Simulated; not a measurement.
**OH₃Cl in 4 trial structures**

OH₃Cl was placed in 4 structures, borrowed from other compounds or built from prototypes, and relaxed with PBEsol and then r2SCAN+rVV10, symmetry kept. Energies are static, from a final single point; gaps are the least over its mesh and special points. Simulated, non-magnetic, generated structures, which need not be known phases.

```tsv
start	ends in	volume (Å³/atom)	energy, r2SCAN+rVV10 (meV/atom)	gap, r2SCAN+rVV10 (eV)	shaken (PBEsol)
V3AsC type (No. 63)	Cmcm	8.97	25	3.04	not tested
Cs3BrO type (No. 194)	P6_3/mmc	8.82	502	0.96	not tested
Ca3SiO type (No. 74)	Imma	8.72	0	2.28	not tested
Ba3NaN type (No. 194)	P6_3/mmc	8.82	502	0.96	not tested
```
Energies count from the lowest cell; the last column tells what a randomly displaced small cell does when relaxed without symmetry, which tests only the distortions that fit it.

Of the symmetric cells the lowest is the one started from Ca3SiO type (No. 74), which ends in Imma (No. 74), 25 meV an atom below the next (V3AsC type (No. 63)). Other structures, not tried here, could lie lower.

The start from Cs3BrO type (No. 194) relaxes into the same structure as Ba3NaN type (No. 194).

The cells in order of energy (the first three):
- Ca3SiO type (No. 74): Imma, 8.72 Å³ an atom. H has 1 Cl at 1.29 Å; H has 2 O at 1.36 Å; Cl has 1 H at 1.29 Å; O has 4 H at 1.36 Å.
- V3AsC type (No. 63): Cmcm, 8.97 Å³ an atom. H has 1 Cl at 1.44 Å; H has 2 O at 1.20 Å; Cl has 2 H at 1.44 Å; O has 2 H at 1.20 Å.
- Ba3NaN type (No. 194): P6_3/mmc, 8.82 Å³ an atom. Cl has 6 H at 2.50 Å; H has 2 O at 1.36 Å and 2 H at 1.44 Å and 2 Cl at 2.50 Å; O has 6 H at 1.36 Å.

The lowest symmetric cell:
```xyz
10
Lattice="-1.9094 5.8648 1.9477 1.9094 -5.8648 1.9477 1.9094 5.8648 -1.9477" Properties=species:S:1:pos:R:3 pbc="T T T"
H     0.0000    2.9324    1.2408
H     1.9094    2.9324    0.7069
H    -0.9547    5.8705    0.9738
H     0.9547   -0.0057    0.9738
H     0.9547    5.8591   -0.9738
H     0.9547    5.8705    0.9738
Cl    0.0000    8.7972    0.0454
Cl    1.9094   -2.9324    1.9023
O     1.9094    0.0000    0.0000
O     0.0000    0.0000    1.9477
```

Wall times with 10 atoms in the input: r2SCAN+rVV10 single point (4 runs), 11 to 20 s each; r2SCAN+rVV10 relaxation (4 runs), 13 to 66 s each; PBEsol relaxation (4 runs), 11 to 79 s each. They ran on 4 threads of Arm Neoverse V1 or Arm Neoverse V2. Launch command: `dft run input.yaml --threads 4 --pin off --max-ram 4608MiB --backend cpu --events-out ev --progress --plain --runs-dir out`. Each time covers all that its run computed. The hosts were shared, and the program was a development build.
